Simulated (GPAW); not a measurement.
# S K ELNES/XANES of CdS (Greenockite, P6_3mc) from DFT

How does the S K edge of CdS (Greenockite, P6_3mc) move when the bonds are compressed or stretched?

Main program and level: GPAW 26.7.0; X-ray absorption from dipole matrix elements to empty bands, plane-wave PAW LDA.

The database entry behind the starting cell differs from later determinations by our own check (about 0.35 % long), so it need not match the best structure at ambient conditions.

## Step 1: The starting structure

It takes space group P6_3mc (No. 186, hexagonal). The conventional cell has a = 4.150 Å, b = 4.150 Å, c = 6.737 Å, α = 90.00°, β = 90.00°, γ = 120.00°. Cd has 4 S at 2.53 to 2.54 Å nearest. Nearest to S lie 4 Cd at 2.53 to 2.54 Å. Farther neighbours and most contacts between anions are not listed.

## Step 2: The field without a hole

A plain self-consistent run shows whether there is a gap, which decides the set-up of the core-hole run.

scf.py

```python
import numpy as np
from ase import Atoms
from ase.parallel import parprint, paropen
from gpaw import GPAW, PW, FermiDirac, Mixer, MixerDif, setup_paths
from gpaw.test import gen
setup_paths.insert(0, '.')
gen('S', name='nch1s', xcname='LDA', corehole=(1, 0, 0), write_xml=True)
from gpaw.mpi import world
world.barrier()

atoms = Atoms('Cd2S2',
    cell=[[4.15, 0, 0],
     [-2.075, 3.59400543, 0],
     [0, 0, 6.737]],
    scaled_positions=[[0.66666667, 0.33333333, 0.5],
     [0.33333333, 0.66666667, 0],
     [0.66666667, 0.33333333, 0.875],
     [0.33333333, 0.66666667, 0.375]],
    pbc=True)
atoms.calc = calc = GPAW(legacy_gpaw=True, mode=PW(430, force_complex_dtype=True), xc='LDA', setups={2: 'nch1s'},
    kpts={'size': (7, 7, 4), 'gamma': True}, occupations=FermiDirac(0.05),
    charge=0, mixer=Mixer(0.1, 5, 50), maxiter=150,
    convergence={'density': 0.0001, 'eigenstates': 1e-6}, txt='scf.txt')
energy = atoms.get_potential_energy() + calc.get_reference_energy()
ef = calc.get_fermi_level()
out = dict(energy=energy, fermi=ef, forces=atoms.get_forces().tolist())
parprint(f'all-electron energy {energy:.4f} eV, Fermi level {ef:.4f} eV')
ev = np.array([[calc.get_eigenvalues(k, s) for k in range(len(calc.get_ibz_k_points()))] for s in range(calc.get_number_of_spins())])
out['homo'], out['lumo'], out['counts'] = ev[ev < ef].max(), ev[ev > ef].min(), sorted(set((ev < ef).sum((0, 2)).tolist()))
out['filled'] = (ev[:, 0] < ef).sum(1).tolist()
import json
with paropen('out.json', 'w') as f:
    json.dump(out, f)
```

Launch:

```bash
$ OMP_NUM_THREADS=1 mpirun -n 4 gpaw python scf.py
```

Numbers of over 12 decimals in the logs are rounded to 6 here.

What it wrote:

```text
Input parameters:
  convergence: {density: 0.0001,
                eigenstates: 1e-06}
  kpts: {gamma: True,
         size: (7, 7, 4)}
  maxiter: 150
  mixer: {backend: pulay,
          beta: 0.1,
          method: separate,
          nmaxold: 5,
          weight: 50}
  mode: {ecut: 430.0,
         force_complex_dtype: True,
         name: pw}
  occupations: {fixmagmom: False,
                name: fermi-dirac,
                width: 0.05}
  setups: {2: nch1s}

Initialize ...

[... PAW data sets ...]

Reference energy: -325721.101191  # eV

Spin-paired calculation

[... convergence settings ...]
Symmetries present (total): 2
  [... symmetry matrices ...]

196 k-points: 7 x 7 x 4 Monkhorst-Pack grid + [0.000000,0.000000,1/8]
60 k-points in the irreducible part of the Brillouin zone
       k-points in crystal coordinates                weights
   0:     0.00000000    0.00000000    0.00000000          1/196
   1:     0.00000000    0.00000000    0.25000000          2/196
   2:     0.00000000    0.00000000    0.50000000          1/196
   3:     0.00000000    0.14285714   -0.25000000          2/196
   4:     0.00000000    0.14285714    0.00000000          2/196
   5:     0.00000000    0.14285714    0.25000000          2/196
   6:     0.00000000    0.14285714    0.50000000          2/196
   7:     0.00000000    0.28571429   -0.25000000          2/196
   8:     0.00000000    0.28571429    0.00000000          2/196
   9:     0.00000000    0.28571429    0.25000000          2/196
          ...
  59:     0.42857143    0.42857143    0.50000000          4/196

Wave functions: Plane wave expansion
  Cutoff energy: 430.000 eV
  Number of coefficients (min, max): 1985, 2052
  Pulay-stress correction: 0.000000 eV/Ang^3 (de/decut=0.000000)
  Using FFTW library
  Wavefunction extrapolation:
    Improved wavefunction reuse through dual PAW basis

Occupation numbers: Fermi-Dirac:
  width: 0.0500  # eV

Eigensolver
   Davidson(niter=2)

Densities:
  Coarse grid: 20*20*35 grid
  Fine grid: 40*40*70 grid
  Total Charge: 0.000000

Density mixing:
  Method: separate
  Backend: pulay
  Linear mixing parameter: 0.1
  old densities: 5
  Width of damping distribution: 1.1
  Damping of long wavelength oscillations: 50

[... Hamiltonian set-up ...]
Number of atoms: 4
Number of atomic orbitals: 26
Number of bands in calculation: 26
Number of valence electrons: 36
Bands to converge: occupied

... initialized

Initializing position-dependent things.

Density initialized from atomic densities
Creating initial wave functions:
  26 bands from LCAO basis set

            S

            Cd
        S

        Cd

Atomic positions and initial magnetic moments

Positions:
   0 Cd     2.075000    1.198002    3.368500    ( 0.0000,  0.0000,  0.0000)
   1 Cd    -0.000000    2.396004    0.000000    ( 0.0000,  0.0000,  0.0000)
   2 S      2.075000    1.198002    5.894875    ( 0.0000,  0.0000,  0.0000)
   3 S     -0.000000    2.396004    2.526375    ( 0.0000,  0.0000,  0.0000)

Unit cell:
           periodic     x           y           z      points  spacing
  1. axis:    yes    4.150000    0.000000    0.000000    20     0.1797
  2. axis:    yes   -2.075000    3.594005    0.000000    20     0.1797
  3. axis:    yes    0.000000    0.000000    6.737000    35     0.1925

  Lengths:   4.150000   4.150000   6.737000
  Angles:   90.000000  90.000000 120.000000

Effective grid spacing dv^(1/3) = 0.1929

iter:   1   -16.017660
iter:   2   -15.642089   -1.89  -1.15
iter:   3   -15.106140   -1.44  -1.24
iter:   4   -15.099699   -3.26  -1.60
iter:   5   -15.127838   -2.49  -1.61
iter:   6   -15.073806   -2.97  -1.95
iter:   7   -15.070251   -3.63  -2.72
iter:   8   -15.069822c  -4.01  -3.06
iter:   9   -15.069823c  -5.47  -3.31
iter:  10   -15.069752c  -5.46  -3.54
iter:  11   -15.069753c  -6.70c -4.36c

Converged after 11 iterations.

Dipole moment: (0.000001, -0.000001, 3.112604) |e|*Ang

Energy contributions relative to reference atoms: (reference = -325721.101191)

Kinetic:        +27.403356
Potential:      -25.133856
External:        +0.000000
XC:             -17.616504
Entropy (-ST):   -0.000003
Local:           +0.277252
SIC:             +0.000000
--------------------------
Free energy:    -15.069754
Extrapolated:   -15.069753

Showing only first 2 kpts
 Kpt  Band  Eigenvalues  Occupancy
  0    16      3.19053    1.99985
  0    17      3.19053    1.99985
  0    18      4.08399    0.00047
  0    19      5.71316    0.00000

  1    16      3.06789    1.99999
  1    17      3.06789    1.99999
  1    18      5.03026    0.00000
  1    19      5.78546    0.00000

Fermi level: 3.66662

Gap: 0.893 eV
Transition (v -> c):
  (s=0, k=0, n=17, [0.00, 0.00, 0.00]) -> (s=0, k=0, n=18, [0.00, 0.00, 0.00])
No difference between direct/indirect transitions

Forces in eV/Ang:
  0 Cd    0.00000    0.00000   -0.06139
  1 Cd    0.00000   -0.00000   -0.06130
  2 S     0.00000    0.00000    0.05957
  3 S     0.00000   -0.00000    0.05951
Scalar-relativistic atomic LDA calculation for S (Sulfur, Z=16)
Core hole in 1s state (1s occupation: 2.0)
450 radial gridpoints.
|------------------------------------------------|
|------------------------------------------------|
[... the atom generator's iteration count ...]

Energy contributions:
-------------------------
Kinetic:     +398.923399
XC:           -24.210329
Potential:   -772.509196
-------------------------
Total:       -397.796126

state      eigenvalue         ekin         rmax
-----------------------------------------------
1s^2.0 :   -88.078630   121.519046        0.063
2s^2.0 :    -7.745453    18.438857        0.389
2p^6.0 :    -5.751715    17.606302        0.325
3s^2.0 :    -0.634959     2.788351        1.406
3p^4.0 :    -0.261139     1.948270        1.598
-----------------------------------------------
(units: Bohr and Hartree)

Generating PAW setup
Kinetic energy of the core from tauc = 386.637961
Cutoffs:
rc(s)=1.840
rc(p)=1.850
rc(d)=1.700
rc(vbar)=1.720
rc(comp)=1.430
rc(nct)=1.850

Kinetic energy of the core states: 385.553617
Charge: 0.0
Core electrons: 10.0
Valence electrons: 6.0
Pseudo-core charge: 0.059824
Shape function alpha=4.890
Pseudo-electron charge 6.430847
state    eigenvalue         norm
--------------------------------
3s(2) :    -0.634959     1.191395
*s    :     0.365041
3p(4) :    -0.261139     0.997058
*p    :     0.738861
*d    :     0.000000
--------------------------------

Diagonalizing with gridspacing h=0.050

state   all-electron     PAW
-------------------------------
3s:      -0.634959    -0.635587
3p:      -0.261139    -0.261554
*d:                    0.043150
*f:                    0.074695
-------------------------------
all-electron energy -325736.1709 eV, Fermi level 3.6666 eV
```

Run time: 12 s. Hardware: 4 MPI ranks of AMD EPYC 7R13 (Zen 3), shared host; peak memory 0.2 GiB.

The mesh shows a gap of 0.89 eV, so the hole is first treated in a charged cell, without the excited electron.

## Step 3: Reference energy of the supercell

The photon energy needs a difference of total energies, so the cell and mesh of the coming hole run are first run without a hole.

scf.py, as its differences from that of step 2:

```diff
@@ -10,13 +10,21 @@
 
-atoms = Atoms('Cd2S2',
-    cell=[[4.15, 0, 0],
-     [-2.075, 3.59400543, 0],
-     [0, 0, 6.737]],
-    scaled_positions=[[0.66666667, 0.33333333, 0.5],
+atoms = Atoms('Cd6S6',
+    cell=[[0, -7.18801085, 0],
+     [6.225, -3.59400543, 0],
+     [-2.075, 3.59400543, 6.737]],
+    scaled_positions=[[0.83333333, 0.5, 0.5],
+     [0.16666667, 0.83333333, 0.5],
+     [0.5, 0.16666667, 0.5],
+     [0.66666667, 0, 0],
+     [0, 0.33333333, 0],
      [0.33333333, 0.66666667, 0],
-     [0.66666667, 0.33333333, 0.875],
-     [0.33333333, 0.66666667, 0.375]],
+     [0.95833333, 0.625, 0.875],
+     [0.29166667, 0.95833333, 0.875],
+     [0.625, 0.29166667, 0.875],
+     [0.79166667, 0.125, 0.375],
+     [0.125, 0.45833333, 0.375],
+     [0.45833333, 0.79166667, 0.375]],
     pbc=True)
-atoms.calc = calc = GPAW(legacy_gpaw=True, mode=PW(430, force_complex_dtype=True), xc='LDA', setups={2: 'nch1s'},
-    kpts={'size': (7, 7, 4), 'gamma': True}, occupations=FermiDirac(0.05),
+atoms.calc = calc = GPAW(legacy_gpaw=True, mode=PW(430, force_complex_dtype=True), xc='LDA', setups={6: 'nch1s'},
+    kpts={'size': (3, 3, 3), 'gamma': True}, occupations=FermiDirac(0.02),
     charge=0, mixer=Mixer(0.1, 5, 50), maxiter=150,
```

What it wrote:

```text
Input parameters:
  convergence: {density: 0.0001,
                eigenstates: 1e-06}
  kpts: {gamma: True,
         size: (3, 3, 3)}
  maxiter: 150
  mixer: {backend: pulay,
          beta: 0.1,
          method: separate,
          nmaxold: 5,
          weight: 50}
  mode: {ecut: 430.0,
         force_complex_dtype: True,
         name: pw}
  occupations: {fixmagmom: False,
                name: fermi-dirac,
[...]
3s(2) :    -0.634959     1.191395
*s    :     0.365041
3p(4) :    -0.261139     0.997058
*p    :     0.738861
*d    :     0.000000
--------------------------------

Diagonalizing with gridspacing h=0.050

state   all-electron     PAW
-------------------------------
3s:      -0.634959    -0.635587
3p:      -0.261139    -0.261554
*d:                    0.043150
*f:                    0.074695
-------------------------------
all-electron energy -977208.5025 eV, Fermi level 3.6517 eV
[key lines of the parts left out:]
Converged after 12 iterations.
Dipole moment: (4.401619, -7.623827, 9.335369) |e|*Ang
Free energy:    -45.198903
Fermi level: 3.65171
```

Run time: 29 s. Hardware: 4 MPI ranks; peak memory 0.32 GiB; 1.9 min of CPU time.

Reference energy: -977208.502 eV with the cores included.

(Part 1 of 4 ends here.)

[Banner, clock and machine lines of the logs are left out without a mark of their own.]

[Logs are printed without paths, hosts, clocks, repeated set-up lines and the standing remarks that a program may print on its own settings, such as how far it seeks lower states.]

[Hosts, paths, dates, database ids (printed as entryN), source tags and the programs' standing remarks are cut or masked in the printed files.]

[Lists of maxima count a maximum above −3 eV only where it reaches 4 % of the highest in the window and stands out from its surroundings by 2 % of it (1.5 % where it reaches 55 %); shoulders and weaker maxima are passed over, and of the rest the first, up to two pre-edge ones and the few strongest are named.]
